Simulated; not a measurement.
All numbers below come from an electronic-structure code, DFT PBE, scalar-relativistic, plane waves, PAW. All cells share a 420 eV cutoff and Γ-centred k meshes spaced at most about 0.3 Å⁻¹ (about 0.25 or finer for metals, 2π included). No spin polarisation.

Each guess is relaxed in cell and atoms at zero pressure, on a coarse mesh first where it starts far from rest and then on a converged one. The steps can't lower the symmetry of the start, but it can rise. Energies are static (0 K, no zero-point motion).

Two unrelaxed guesses for Ca2AlO2:

A.

```
Ca Al O
1.0
     4.00770    0.00000    0.00000
     0.00000    4.00770    0.00000
     0.00000    0.00000    5.55280
Ca Al O
2 1 2
Direct
  0.00000 0.00000 0.50000
  0.50000 0.50000 0.50000
  0.50000 0.50000 0.00000
  0.00000 0.50000 0.00000
  0.50000 0.00000 0.00000
```

B.

```
Ca Al O
1.0
     4.25783    0.00000    0.00000
    -2.12892    3.68739    0.00000
     0.00000    0.00000    5.05961
Ca Al O
2 1 2
Direct
  0.00000 0.00000 0.50000
  0.33333 0.66667 0.50000
  0.66667 0.33333 0.50000
  0.00000 0.00000 0.09807
  0.00000 0.00000 0.90193
```

Question: Which guess leads to the lower structure, and by how much?

Answer: A ends lower, by 205 meV/atom. A: P4/mmm at 17.8 Å³/atom → P4/mmm at 18.0 Å³/atom; B: P-6m2 at 15.9 Å³/atom → P-6m2 at 32.3 Å³/atom. Counting O atoms around Al and Ca (those within 1.25 times the shortest such distance or 1.15 times the sum of covalent radii; a plus sign parts nearer from farther groups; the shortest distance is added where it is long for a bond; a slash parts the counts of unlike sites), the end of A has Ca 8 from 3.4 Å, Al 4 and the end of B has Ca 2/6+6 from 3.9 Å, Al 6+6 from 3.9 Å. The end of B holds O–O pairs (shortest 1.37 Å, as in superoxide); in the end of A the shortest O–O distance is 2.84 Å. End of A. Conventional cell: a = 4.019 Å, c = 5.559 Å. Around Ca on its first site lie 4 Ca at 2.84 Å; Al has 4 O at 2.01 Å and 2 Ca at 2.78 Å; O is surrounded by 2 Al at 2.01 Å; 1 more site not described. End of B. Conventional cell: a = 5.799 Å, c = 5.553 Å. Ca on its first site has 2 O at 2.09 Å, 3 Al at 3.35 Å and 3 Ca at 3.35 Å; around Al lie 6 Ca at 3.35 Å and 6 O at 3.95 Å; around O lie 1 O at 1.37 Å, 1 Ca at 2.09 Å, 1 Ca at 3.46 Å, 3 Al at 3.95 Å and 3 Ca at 3.95 Å; 1 more site not described.

Ends held by symmetry can be saddle points. Neither end is the lowest form computed: that has space group P-3m1 (No. 164) and lies 1.39 eV/atom below the better end. In P4/mmm, P-6m2 an odd number of electrons in the primitive cell allows no gap without spin; a larger cell or a magnetic state could open one. A magnetic state wasn't ruled out in cells without spin, among them P4/mmm, P-6m2.

Some candidate types were left out of the draw beforehand, so a known form may be missing.
